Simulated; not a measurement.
Computed with DFT PBE, scalar-relativistic, plane waves, PAW. Cutoff 420 eV, Γ-centred meshes of about 0.25 Å⁻¹ or finer for metals and 0.3 Å⁻¹ for insulators (2π included), Gaussian smearing. No spin polarisation.

These are static total energies at zero pressure.

Two relaxed structures of Be3ZnTe4:

A.

```cif
data_structure
_symmetry_space_group_name_H-M 'P-43m'
_symmetry_Int_Tables_number 215
_cell_length_a 5.7958
_cell_length_b 5.7958
_cell_length_c 5.7958
_cell_angle_alpha 90.000
_cell_angle_beta 90.000
_cell_angle_gamma 90.000
_cell_volume 194.69
loop_
_atom_site_label
_atom_site_type_symbol
_atom_site_symmetry_multiplicity
_atom_site_Wyckoff_symbol
_atom_site_fract_x
_atom_site_fract_y
_atom_site_fract_z
_atom_site_occupancy
Be1 Be 3 c 0.50000 0.00000 0.50000 1
Zn1 Zn 1 a 0.00000 0.00000 0.00000 1
Te1 Te 4 e 0.73922 0.73922 0.26078 1
```

B.

```cif
data_structure
_symmetry_space_group_name_H-M 'Pmn2_1'
_symmetry_Int_Tables_number 31
_cell_length_a 8.1650
_cell_length_b 7.0618
_cell_length_c 6.7291
_cell_angle_alpha 90.000
_cell_angle_beta 90.000
_cell_angle_gamma 90.000
_cell_volume 387.99
loop_
_atom_site_label
_atom_site_type_symbol
_atom_site_symmetry_multiplicity
_atom_site_Wyckoff_symbol
_atom_site_fract_x
_atom_site_fract_y
_atom_site_fract_z
_atom_site_occupancy
Be1 Be 4 b 0.75076 0.66416 0.50000 1
Be2 Be 2 a 0.00000 0.17336 0.50034 1
Zn1 Zn 2 a 0.50000 0.16445 0.50269 1
Te1 Te 4 b 0.73704 0.65859 0.86661 1
Te2 Te 2 a 0.00000 0.83881 0.39705 1
Te3 Te 2 a 0.50000 0.81171 0.36670 1
```

Question: Which would you expect to be lower, and how large is the difference?

Answer: B is lower, by 6 meV/atom. A has Be and Zn ordered on zinc blende sites, space group P-43m (No. 215), 24.3 Å³/atom and a gap of 1.87 eV on its mesh; B has Be and Zn ordered on wurtzite sites, space group Pmn2_1 (No. 31), 24.2 Å³/atom and a gap of 1.81 eV. Counting Te atoms around Be and Zn (those within 1.25 times the shortest such distance or 1.15 times the sum of covalent radii), A and B both have Be 4, Zn 4. Both come from trial cells of a structure search.

Spin–orbit coupling, which can matter for Te, is left out. Kohn–Sham gaps at this level usually fall short of measured ones. The missing spin–orbit coupling can work the other way here. With atoms moved at random, B came back. A had no clear such test and can be a saddle point.

Cost: of two of the runs behind this (PBE cell relaxation; inputs of 8 to 16 atoms), the shorter took 35 s of wall time and the longer 3.5 min, on one thread of Intel Xeon 6975P-C (Granite Rapids). Launch command: `dft run input.yaml --threads 1 --pin off --max-ram 2560MiB --backend cpu --events-out ev --progress --plain --runs-dir out`. The hosts were shared, and the program was a development build.
